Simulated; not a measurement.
The system is PtRh.

```
CELL_PARAMETERS angstrom
0.00000 2.43486 2.43486
2.43486 0.00000 2.43486
2.43486 2.43486 0.00000
ATOMIC_POSITIONS crystal
Rh 0.50000 0.50000 0.50000
Pt 0.00000 0.00000 0.00000
```

The cell was built by a generator and needn't be a form met in nature.

- Program: an electronic-structure code
- Task: relaxation of cell and atoms
- Functional: PBEsol
- Potentials or basis: built-in PAW
- Cutoff: 420 eV (not typed: the program's choice for these potentials)
- k mesh: 9 × 9 × 9
- Occupations: fermi-dirac, width 0.05 eV
- Spin: no spin polarisation

At the start: volume 14.44 Å³/atom.

How do energy, volume and symmetry change on relaxing?

It ends after 7 steps and the volume is 16.53 Å³/atom (+14.5 %); space group Fm-3m (No. 225, to 0.05 Å).

The path:
```
step  energy change (eV)  largest force (eV/Å)  volume (Å³)
   1              0.0000                0.0000        28.87
   2             -0.4625                0.0000        33.30
   3             -0.4637                0.0000        33.11
   4             -0.4638                0.0000        33.05
   5             -0.4662                0.0000        33.05
   6             -0.4662                0.0000        33.06
   7             -0.4662                0.0000        33.06
```

Final structure:
```
CELL_PARAMETERS angstrom
0.00000 2.54744 2.54744
2.54744 0.00000 2.54744
2.54744 2.54744 0.00000
ATOMIC_POSITIONS crystal
Rh 0.50000 0.50000 0.50000
Pt 0.00000 0.00000 0.00000
```

Caveat: the plane-wave basis is chosen anew once the cell has moved, so the energies of steps on either side of that aren't comparable; the PAW data sets come from PBE, with cores solved anew for the run's functional, which leaves a small shift of forces and pressure.

The PBEsol cell relaxation behind this (2 atoms in its input) needed 5.8 s (wall time) on 2 threads of Arm Neoverse V1, with a peak memory of 0.32 GiB. The command was `dft run input.yaml --threads 2 --pin off --max-ram 5632MiB --backend cpu --events-out ev --progress --plain --runs-dir out`. The host was shared, and the program was a development build.
